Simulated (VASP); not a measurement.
# HgSe: single point with PBE

The system is HgSe.

```xyz
2
Lattice="3.5737 0.0000 0.0000 0.0000 3.5737 0.0000 0.0000 0.0000 3.5737" Properties=species:S:1:pos:R:3 pbc="T T T"
Hg    0.0000    0.0000    0.0000
Se    1.7868    1.7868    1.7868
```

The cell was built by a generator and needn't be a form met in nature.

```
Program                : VASP 6.6.1
Task                   : single point
Functional             : PBE
Potentials or basis    : VASP PAW PBE potentials, release 64 (Hg, Se)
Cutoff                 : 520 eV
k mesh                 : 6 × 6 × 6
Occupations            : fermi-dirac, width 0.02 eV
Spin                   : no spin polarisation
Dipole correction      : no
Further INCAR settings : ALGO = Normal; EDIFF = 1e-06; NBANDS = 16
```

```
Pressure               : 1.6 GPa
Band gap on the k mesh : none (metal or under the smearing width)
```

Levels at points of the mesh, in eV from the Fermi level:
```csv
k point,band 5,band 6,band 7,band 8,band 9,band 10,band 11,band 12,band 13,band 14
"(0.00, 0.00, 0.00)",-5.81,-5.81,-2.48,-1.07,-1.07,-1.07,7.16,7.16,11.04,11.04
"(0.50, 0.00, 0.00)",-6.24,-5.78,-4.97,0.37,0.37,3.03,3.09,7.06,7.06,7.25
"(0.50, 0.50, 0.00)",-5.75,-5.52,-4.09,-4.09,-2.05,0.15,7.47,7.47,8.81,10.69
"(0.50, 0.50, 0.50)",-5.51,-5.51,-1.26,-1.26,-1.26,0.21,2.00,2.00,2.00,17.31
```

Run time: 13 s on 1 thread of Intel(R) Xeon(R) Platinum 8488C (Sapphire Rapids) (shared host), peak memory 0.15 GiB.

Spin-orbit coupling is left out, which matters for the levels of Hg.
